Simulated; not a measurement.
This run works on a generated trial structure, not on a known crystal.

Input and command of a plane-wave DFT calculation:

```yaml
crystal:
  lattice:
    - [6.9071390835, 0.0, 0.0]
    - [-3.4535695417, 5.9817579137, 0.0]
    - [0.0, 0.0, 3.867692267]
  atoms:
    - { symbol: Cd, position: [0.3333333333, 0.6666666667, 0.5] }
    - { symbol: Cd, position: [0.6666666667, 0.3333333333, 0.5] }
    - { symbol: O, position: [0.3333333333, 0.6666666667, 0.0] }
    - { symbol: O, position: [0.6666666667, 0.3333333333, 0.0] }
basis:
  ecutwfc: 420
kpoints:
  mp_grid: { grid: [6, 6, 10] }
hamiltonian:
  xc: pbe
scf:
  occupations: { method: gaussian, width: 0.02 }
output:
  forces: true
  stress: true
  eigenvalues: true
relax:
  adjacent_minimum: "off"
  f_tol: 0.01
  max_steps: 80
  cell: { stress_tol: 0.05 }
```

```bash
dft run input.yaml --threads 1 --pin off --max-ram 2048MiB --backend cpu --events-out ev --progress --plain --runs-dir out
```

Processor: AMD EPYC 7R43 64-Core Processor (Zen 3), 1 thread, on a host shared with other jobs.

How long does it run, and how much memory does it take?

About 4.2 min, peak memory 0.62 GiB. It solves 32 bands at 42 k points (after reduction by symmetry) with about 4339 plane waves (on the last cell), in 118 SCF iterations over 17 ionic steps.
